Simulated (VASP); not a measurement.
Set up this calculation in VASP 6.6.1, as the native input.

```yaml
Task: single point
Functional: PBE
Potentials_or_basis: VASP PAW PBE potentials, release 64 (In_d, Ga_d, N)
Cutoff: 520 eV
k_mesh: 12 × 12 × 4
Occupations: gaussian, width 0.01 eV
Spin: no spin polarisation
Dipole_correction: no
Further_INCAR_settings: ALGO = Fast; EDIFF = 1e-07; NBANDS = 46
```

The structure of InGaN2 lies in POSCAR:

```
InGaN2
1.0
    3.3963502315      0.0000000000      0.0000000000
   -1.6981751157      2.9413255806      0.0000000000
    0.0000000000      0.0000000000     11.1229792543
In Ga N
2 2 4
Direct
    0.3333333333      0.6666666667     -0.0094461073
    0.6666666667      0.3333333333      0.2603624536
    0.3333333333      0.6666666667      0.5116786064
    0.6666666667      0.3333333333      0.7419538519
    0.3333333333      0.6666666667      0.1855933293
    0.3333333333      0.6666666667      0.6886351026
    0.6666666667      0.3333333333      0.4581334041
    0.6666666667      0.3333333333      0.9170893594
```

The cell comes from a database or a generator and needn't be the stable form of this composition.

One way to write it, as run:

INCAR

```
SYSTEM = InGaN2
ALGO     = Fast           ! electronic algorithm
EDIFF    = 1E-7           ! SCF threshold, eV
ENCUT    = 520            ! plane-wave cutoff, eV
GGA      = PE             ! functional
ISIF     = 2              ! what is computed and relaxed
ISMEAR   = 0              ! smearing method
LASPH    = .TRUE.         ! aspherical terms in the spheres
LCHARG   = .FALSE.        ! write CHGCAR
LREAL    = .FALSE.        ! projectors in reciprocal space
LWAVE    = .FALSE.        ! write WAVECAR
NBANDS   = 46             ! bands
NELM     = 100            ! most SCF steps
PREC     = Accurate       ! precision mode
SIGMA    = 0.01           ! smearing width, eV
```

KPOINTS

```
k-points
0
G
  12 12 4
  0 0 0
```

Potentials or basis: VASP PAW PBE potentials, release 64 (In_d, Ga_d, N).

Launch:

```bash
$ cat potpaw_PBE.64/In_d/POTCAR potpaw_PBE.64/Ga_d/POTCAR potpaw_PBE.64/N/POTCAR > POTCAR
$ mpirun -np 1 vasp_std > vasp.out
```

Results of the run:

| Item | Value |
| --- | --- |
| Pressure | 0.3 GPa |
| Largest force | 0.022 eV/Å |
| Band gap on the k mesh | 0.12 eV, direct |

Caveat: spin-orbit coupling is left out, which moves the levels of the heavy elements.

Wall time 16 min on 1 thread of Intel(R) Xeon(R) Platinum 8488C (Sapphire Rapids), with other jobs on the host, peak memory 0.45 GiB.
